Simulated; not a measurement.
Calculated quadrupolar parameters for Cu₂O under strain

The cell is a structure deposited in the COD, relaxed with PBE at fixed cell and then changed (z compressed by 3 %, ions relaxed).

```xyz
6
Lattice="4.2685 0.0000 0.0000 0.0000 4.2685 0.0000 0.0000 0.0000 4.1404" Properties=species:S:1:pos:R:3 pbc="T T T"
Cu    1.0671    1.0671    1.0351
Cu    1.0671    3.2014    3.1053
Cu    3.2014    3.2014    1.0351
Cu    3.2014    1.0671    3.1053
O     0.0000    0.0000    0.0000
O     2.1343    2.1343    2.0702
```

Sites (sets of like atoms) are named by element and the number of their first atom in this list.

All values are calculated (DFT, PBE, plane waves and PAW, scalar-relativistic, 420 eV cutoff, Γ-centred 7×7×7 k-points, Fermi–Dirac smearing 0.02 eV), not measured.

C_Q = eQV_zz/h, which is 24.18 MHz for Q = 1 b and V_zz = 10²¹ V/m²; η = (V_xx − V_yy)/V_zz.

65Cu: I = 3/2, Q = -204.0 mb; 17O: I = 5/2, Q = -25.58 mb. Quadrupole moments are those of Pyykkö's year-2017 table.

Question: What field gradients does the calculation give at each kind of site?

Answer: 

```tsv
site	atoms (order as listed)	first shell	V_xx, V_yy, V_zz (10²¹ V/m²)	η	C_Q (MHz)
Cu	1, 2, 3, 4	2 O at 1.83 Å, angle 180°	2.79, 2.97, -5.76	0.03	28.4
O	5, 6	4 Cu at 1.83 Å	0.18, 0.18, -0.36	0.00	0.224
```

An axis of threefold or higher order runs through O, so V_zz lies along it and η is zero. At Cu V_zz points along the line of its two bonds (within 1°).

Semilocal functionals underestimate gradients at Cu(I) with two or three neighbours, in Cu₂O by a fifth to nearly a half. With a gap of 0.5 eV on this mesh, small gradients can still move by 0.1 × 10²¹ V/m² or more as the k-mesh gets denser. At this changed cell the PBE pressure is 6 GPa.

The run behind this (6 atoms in its input) needed 8.2 s on one thread of Intel Xeon 6975P-C (Granite Rapids), with a peak memory of 0.49 GiB. Launch command: `dft run input.yaml --threads 1 --pin off --max-ram 3072MiB --backend cpu --events-out ev --progress --plain --runs-dir out`. The host was shared with other jobs. The program was a development build.
